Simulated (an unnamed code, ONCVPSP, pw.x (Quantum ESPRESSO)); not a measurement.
# radium: does the ONCV potential hold in the solid?

- Element: Ra
- Generator: ONCVPSP 4.0.1.1 (patched build)
- Type: optimised norm-conserving Vanderbilt (ONCV)
- Functional: PBE
- Relativity: scalar-relativistic
- Frozen core: [Xe] 4f14 5d10
- Valence charge: 10
- Reference configuration: 6s2 6p6 7s1 (charge +1)
- Partial waves: 6s+7s: rc 3.05 bohr, ncon 4, nbas 8, qcut 4.9 1/bohr, 2 projectors; 6p: rc 2.90 bohr, ncon 4, nbas 8, qcut 4.8 1/bohr, 2 projectors, debl 3.7 Ha; d scattering state at 0.23 Ha: rc 2.95 bohr, ncon 4, nbas 7, qcut 3.5 1/bohr, 2 projectors, debl 3.2 Ha
- Local potential: polynomial inside 2.75 bohr (lpopt 5, dvloc0 0 Ha)
- Core correction: Teter function, fcfact 2, rcfact 1.45

In the d channel the program set the typed energies aside and used 0.050, 3.250 Ha.

Atomic tests: cutoffs needed: 6.4 Ha and 8.4 Ha (the cutoffs (Ha) at which the residual kinetic energy of the hardest occupied pseudo-wave falls to 1 and 0.1 mHa per electron); ghost test: no bound ghost flagged; no localised positive-energy state flagged; largest excitation error: -3.6 meV (all-electron minus pseudo) for 6s2 6p6 7s0, out of 4 test configurations.

Crystal test: bcc Ra in pw.x 7.5, no spin, 9³ k-points, Fermi–Dirac smearing 0.01 Ry, cutoffs 50/200 Ry. The reference is all-electron LAPW (unnamed code) with the same functional, mesh and smearing; V0 and B0 come from Birch–Murnaghan fits to the pressures at five volumes. Errors are pseudo minus all-electron; Δ is the rms difference of the E(V) curves that follow from these fits, minima aligned, over ±6 % about the mean V0. Mesh and smearing are coarse, so the numbers serve the comparison and aren't converged zero-temperature values; the lattice is a test structure that the element need not adopt.

All-electron: a0 = 5.221 Å (V0 = 71.15 Å³/atom), B0 = 7.5 GPa.

**Question.** How far does the potential miss the all-electron equation of state?

**Answer.** mean pressure error (GPa): +0.03; a0 (Å): 5.226; a0 error (%): +0.10; B0 error (%): +1.2; Δ (meV/atom): 0.4.

```tsv
V (Å³/atom)	P all-electron (GPa)	P pseudo (GPa)
64.820	0.81	0.86
66.526	0.56	0.60
68.232	0.34	0.37
69.938	0.13	0.16
71.644	-0.05	-0.03
```

**Question.** At the middle volume, how do free energy and pressure move when the wave cutoff is lowered (ecutrho kept at four times it)?

**Answer.**

```csv
cutoff (Ry),shift of F (meV/atom),shift of P (GPa)
22,+0.4,-0.01
30,+0.1,+0.00
40,+0.0,+0.00
```

The run at the middle volume (35 k-points, 9 iterations) took about 16 s on one core of a shared host (Neoverse-V1, 32 threads, 247 GiB, load 26).
